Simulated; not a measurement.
LiNbO₂: ¹⁷O NMR of the central transition

Cell: a measured structure from the Crystallography Open Database (COD), ions relaxed with PBE at fixed cell.

Space group P6_3/mmc (No. 194); a = 2.9210, c = 10.4590 Å, γ = 120.00°.

| site | Wyckoff | site symmetry | x | y | z |
| --- | --- | --- | --- | --- | --- |
| Li | 2a | -3m. | 0.0000 | 0.0000 | 0.0000 |
| Nb | 2d | -6m2 | 0.3333 | 0.6667 | 0.7500 |
| O | 4f | 3m. | 0.3333 | 0.6667 | 0.1233 |

One atom of each set is listed.

The numbers come from a DFT calculation (PBE, plane waves and PAW, with spin–orbit coupling, 420 eV cutoff, Γ-centred 12×12×3 k-points, Fermi–Dirac smearing 0.02 eV). Start moments as typed (μB): 2 on each Nb, none on the rest.

¹⁷O has I = 5/2 and Q = -25.58 mb (Pyykkö 2018); at 9.4 T its Larmor frequency is ν₀ = 54.3 MHz. Only the quadrupole interaction is simulated: positions count from each site's isotropic chemical shift, and J coupling is left out, as are shift anisotropy and dipolar coupling, which fast spinning averages.

**Question.** What does the ¹⁷O spectrum (fast magic-angle spinning) show for each site?

**Answer.** 

```
site                     first shell  C_Q (MHz)     η  P_Q (MHz)  δ_QIS (ppm)  breadth (kHz)
   O  3 Li at 2.12 Å, 3 Nb at 2.14 Å       1.11  0.00       1.11        -2.53          0.294
```

δ_QIS = −(ν_Q²/30ν₀²)[I(I+1) − 3/4](1 + η²/3) × 10⁶ ppm with ν_Q = 3|C_Q|/[2I(2I−1)]; it falls as 1/B₀² in ppm, and the breadth as 1/B₀ in kHz.

An axis of threefold or higher order runs through O, so V_zz lies along it and η is zero.

Hardware: 1 thread of Intel Xeon Platinum 8488C (Sapphire Rapids) (x86_64; 16 cores open to the job, memory cap 3.0 GiB, no GPU), a shared host with a load of 0.3 a core. Wall time 92 s, CPU time 91 s, peak memory 0.77 GiB.
